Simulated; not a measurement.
**Calculated contact hyperfine fields for FeBiO3 under strain**

Cell: a diffraction structure from the COD, relaxed with PBE at fixed cell and then changed (z compressed by 1 %, ions relaxed).

```yaml
crystal:
  lattice:
    - [5.57690, 0.00000, 0.00000]
    - [-2.78835, 4.82991, 0.00000]
    - [-0.00005, -3.21919, 4.57130]
  atoms:
    - { symbol: Fe, position: [0.68974, 0.81898, 0.79078] }
    - { symbol: Fe, position: [0.18975, 0.81898, 0.29078] }
    - { symbol: Bi, position: [0.91676, 0.27301, 0.47182] }
    - { symbol: Bi, position: [0.41675, 0.27301, 0.97182] }
    - { symbol: O, position: [0.97670, 0.79359, 0.60098] }
    - { symbol: O, position: [0.52537, 0.94153, 0.60094] }
    - { symbol: O, position: [0.47666, 0.94153, 0.10094] }
    - { symbol: O, position: [0.37740, 0.34228, 0.60094] }
    - { symbol: O, position: [0.02538, 0.34228, 0.10095] }
    - { symbol: O, position: [0.87739, 0.79358, 0.10098] }
```

Atoms are numbered from 1 in the order listed; like atoms form one site, named after its first atom.

Level of theory: DFT, PBE, plane waves and PAW, scalar-relativistic, collinear spin, 420 eV cutoff, Γ-centred 7×8×7 k-points, Fermi–Dirac smearing 0.02 eV. Start moments as typed (μB): 5 on each Fe, none on the rest. The program fits them to the shells of the files, so those used differ somewhat.

B_c = (2μ₀/3)μB(ρ↑ − ρ↓), with the spin density averaged over the Thomson radius around the nucleus, 7.77 T per e/Å³, positive along the up direction of the run. The valence column is what the valence and semicore waves of the PAW files give as listed; the rest comes from solving these waves and the inner shells again in each spin's potential.

Task: Give the site moments and the Fermi-contact fields.

Result: The cell's net moment is 0.00 μB. One atom of each set is listed; on Fe, Bi and O some atoms of the set carry the same values with the opposite sign.

```csv
site,atom,m (μB),B_c (T),valence column (T),rest (T)
Fe,1,3.45,-33.8,36.9,-70.8
Bi,3,0.00,9.7,9.7,0.1
O,5,0.07,0.8,1.6,-0.9
```

On Fe the field amounts to -9.8 T per μB of the site's moment: core polarisation sets it against the moment.

The moments were started parallel, and the run ended with some of them reversed. The magnetic order is the one that the run reached from its start moments, not necessarily the measured one. Spin–orbit coupling is left out, which matters on Bi. Semilocal functionals underestimate core polarisation, so for a given moment the contact field on a magnetic ion comes out too small, by up to a factor of two. Orbital and dipolar fields are left out; they are small for half-filled shells and for d³ or d⁸ ions in regular octahedra, but can rival the contact field on other open-shell ions. Fields under about 2 T can be off by more than a tenth.

Run time: the run behind this (10 atoms in its input) took 2.4 min of wall time on 4 threads of AMD EPYC 9R45 (Zen 5), with a peak memory of 3.2 GiB. Launch command: `dft run input.yaml --threads 4 --pin off --max-ram 8192MiB --backend cpu --events-out ev --progress --plain --runs-dir out`. The host was shared, so the time is rough. The program was a development build.
